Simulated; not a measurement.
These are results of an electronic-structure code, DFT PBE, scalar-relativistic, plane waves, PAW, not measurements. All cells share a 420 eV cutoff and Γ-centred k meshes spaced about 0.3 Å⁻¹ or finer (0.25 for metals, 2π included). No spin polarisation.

Temperature and zero-point effects are left out.

Two forms of Si3C4 were relaxed alike.

1.

```
Si C
1.0
     3.00417    0.00000    0.00000
    -1.50209    2.60169    0.00000
     0.00000    0.00000    8.89321
Si C
3 4
Direct
  0.00000 0.00000 0.50000
  0.66667 0.33333 0.17271
  0.33333 0.66667 0.82729
  0.00000 0.00000 0.08587
  0.33333 0.66667 0.62166
  0.00000 0.00000 0.91413
  0.66667 0.33333 0.37834
```

2.

```
Si C
1.0
    -3.44171    3.44171    3.44171
     3.44171   -3.44171    3.44171
     3.44171    3.44171   -3.44171
Si C
6 8
Cartesian
  0.0000 1.7209 2.5813
  0.8604 0.0000 5.1626
  1.7209 2.5813 0.0000
  2.5813 0.0000 1.7209
  5.1626 0.8604 0.0000
  0.0000 5.1626 0.8604
  -0.2186 0.2186 3.6603
  3.6603 -0.2186 0.2186
  1.9394 1.5023 -1.5023
  0.2186 3.6603 -0.2186
  -1.5023 1.9394 1.5023
  3.2231 3.2231 3.2231
  1.5023 -1.5023 1.9394
  1.5023 1.5023 1.5023
```

**Question.** Which form is favoured at zero pressure, and by what margin per atom?

**Answer.** Cell 1 is lower, by 226 meV/atom. Cell 1 has space group P-3m1 (No. 164), 9.9 Å³/atom and no gap on its mesh; cell 2 has space group I-43d (No. 220), 11.6 Å³/atom and no gap. Counting C atoms around Si (those within 1.25 times the shortest such distance or 1.15 times the sum of covalent radii, 1.27 where that leaves under three; a slash parts the counts of unlike sites), cell 1 has Si 4/6 and cell 2 has Si 4. Cell 1 holds C–C pairs (shortest 1.53 Å); in cell 2 the shortest C–C distance is 2.98 Å. The denser one is the lower, and pressure would at first widen the difference. Even the lower one lies +0.44 eV/atom against the reference forms of the elements (uncorrected), so neither is stable at this level. In cell 1, Si on a site of symmetry -3m is surrounded by 6 C at 2.04 Å; Si on a site of symmetry 3m is surrounded by 4 C at 1.83–1.90 Å; C on its first site is surrounded by 1 C at 1.53 Å and 3 Si at 1.90 Å; 1 more site not described. In cell 2, Si has 4 C at 1.86 Å; C is surrounded by 3 Si at 1.86 Å. Both come from trial cells of a structure search, whose lowest cell (R3m, 9.9 Å³/atom) lies 0.39 eV/atom below the lower of the two.

Trial moments fell under 0.15 μB along the way in P-3m1 and I-43d; another start might hold them. Cells relaxed within their symmetry can be saddle points. Some structure types and database cells were kept out of the candidates from the start, so a known form may be missing.

Wall times with 7 to 14 atoms in the input, where recorded: PBE single point (4 runs), 10 to 44 s each; PBE cell relaxation (3 runs), 53 s to 10 min each. They ran on one thread of AMD EPYC 7R43 (Zen 3). Launch command: `dft run input.yaml --threads 1 --pin off --max-ram 2560MiB --backend cpu --events-out ev --progress --plain --runs-dir out`. This isn't a like-for-like benchmark. The hosts were shared, and the program was a development build.
